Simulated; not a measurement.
**From a trial cell to the properties of LaN in the zincblende structure**

Method: r²SCAN, scalar-relativistic; no spin polarisation; PAW, 500 eV, 8×8×8 k-mesh, Gaussian smearing of 0.05 eV; PAW files: the program's generated set soft_2.

This is a trial structure; measured cells of the compound in the Crystallography Open Database are in space group Fm-3m (rock salt).

Starting cell:

```yaml
crystal:
  lattice:
    - [0.00000, 2.81340, 2.81340]
    - [2.81340, 0.00000, 2.81340]
    - [2.81340, 2.81340, 0.00000]
  atoms:
    - { symbol: La, position: [0.00000, 0.00000, 0.00000] }
    - { symbol: N, position: [0.25000, 0.25000, 0.25000] }
```

The first steps of the search for zero pressure:

| run | level | k-mesh | kind | V (Å³/atom) | P (GPa) | gap on the mesh (eV) |
| --- | --- | --- | --- | --- | --- | --- |
| 1 | PBE, 420 eV | 6×6×6 | fixed cell | 22.27 | -0.6 | 1.17 |

(1) At which volume does r²SCAN reach zero pressure?

Answer:

(1) 22.01 Å³/atom, about 1.2 % under the start.

The steps that followed:

| run | level | k-mesh | kind | V (Å³/atom) | P (GPa) | E − E(final) (meV/atom) | gap on the mesh (eV) |
| --- | --- | --- | --- | --- | --- | --- | --- |
| 2 | PBE, 420 eV | 6×6×6 | fixed cell | 22.18 | -0.3 | – | 1.17 |
| 3 | r²SCAN | 8×8×8 | fixed cell | 22.18 | -0.7 | 0.4 | 1.50 |
| 4 | r²SCAN | 8×8×8 | fixed cell | 22.08 | -0.3 | 0.1 | 1.51 |
| 5 | r²SCAN | 8×8×8 | fixed cell | 22.01 | 0.0 | 0.0 | 1.51 |

Cell and atoms are those of this level's equilibrium.

The final structure (symmetry read at 0.01 Å). It takes space group F-43m (No. 216, cubic). Conventional cell: a = 5.605 Å, b = 5.605 Å, c = 5.605 Å, α = 90.00°, β = 90.00°, γ = 90.00°. Around La (site symmetry -43m) lie 4 N at 2.43 Å. N (site symmetry -43m) is surrounded by 4 La at 2.43 Å. (Shells end 15 % past the nearest neighbour.)

At the final geometry the gap, band path included, is 1.51 eV. The equation of state gives B0 = 90 GPa and B0′ = 3.6. The elastic tensor is positive definite (smallest eigenvalue 17.3 GPa). Against the elements' standard states, run alike and uncorrected, the formation energy is -1.44 eV/atom. 

**Reading the result.**

Formal charges La³⁺, N³⁻ balance and leave closed shells on every ion, so a band insulator is expected, and the gap is 1.51 eV.

Within 0.6 eV of the edges the projected states are 75 % N 2p at the top of the valence band and 52 % La 6s at the bottom of the conduction band. The valence edge mixes anion p with metal states, so the bond is partly covalent and the gap isn't a plain transfer from N to La.

Bader charges against formal ones: La +1.77 (+3), N −1.77 (−3). The cations give up 59 % of the formal charge; Bader charges stay under formal ones because the anions' density reaches into the cations' basins, the more so the higher the formal charge and the softer the anion.

Semilocal functionals underestimate band gaps, commonly by a third or more. No spin–orbit coupling, a notable omission for heavy elements.

Wall time of the runs with 2 atoms in the input, where recorded: PBE single point (2 runs), 0.71 to 0.72 s each; r2SCAN single point (9 runs), 2.5 to 16 s each; r2SCAN elastic-constant run, 53 s. They ran on 2 threads of Arm Neoverse V1. Launch command: `dft run input.yaml --threads 2 --pin off --max-ram 2662MiB --backend cpu --events-out ev --progress --plain --runs-dir out`. Each time covers all that its run computed. The hosts were shared, so the times are rough. The program was a development build.
